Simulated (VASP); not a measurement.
Here is a VASP 6.6.1 calculation.

The input INCAR:

```
SYSTEM = Si2W
  PREC = Accurate
  ENCUT = 520
  EDIFF = 1E-7
  ISMEAR = -1
  SIGMA = 0.05
  LREAL = .FALSE.
  LASPH = .TRUE.
  NELM = 80
  ALGO = Normal
  ISIF = 2
  LWAVE = .FALSE.
  LCHARG = .FALSE.
  GGA = PE
  NBANDS = 18
```

KPOINTS

```
regular mesh
0
G
  8 8 8
  0 0 0
```

POSCAR

```
Si2W
1.0
    0.0000000000      2.8741980800      2.8741980800
    2.8741980800      0.0000000000      2.8741980800
    2.8741980800      2.8741980800      0.0000000000
Si W
2 1
Direct
    0.2500000000      0.2500000000      0.2500000000
    0.7500000000      0.7500000000      0.7500000000
    0.0000000000      0.0000000000      0.0000000000
```

Potentials or basis: VASP PAW PBE potentials, release 64 (Si, W_sv).

The run is started by

```bash
$ cat potpaw_PBE.64/Si/POTCAR potpaw_PBE.64/W_sv/POTCAR > POTCAR
$ mpirun -np 1 vasp_std > vasp.out
```

Q: Predict the pressure.

A: 11.6 GPa.

Q: Predict the band gap on the k mesh.

A: None (metal or under the smearing width).

The run has no spin-orbit coupling, so splittings on W are missing.

Timing: the PBE single point behind this (3 atoms in its input) took 21 s (wall time) on one MPI rank of Intel Xeon Platinum 8488C (Sapphire Rapids). The host was shared, so the time is rough.
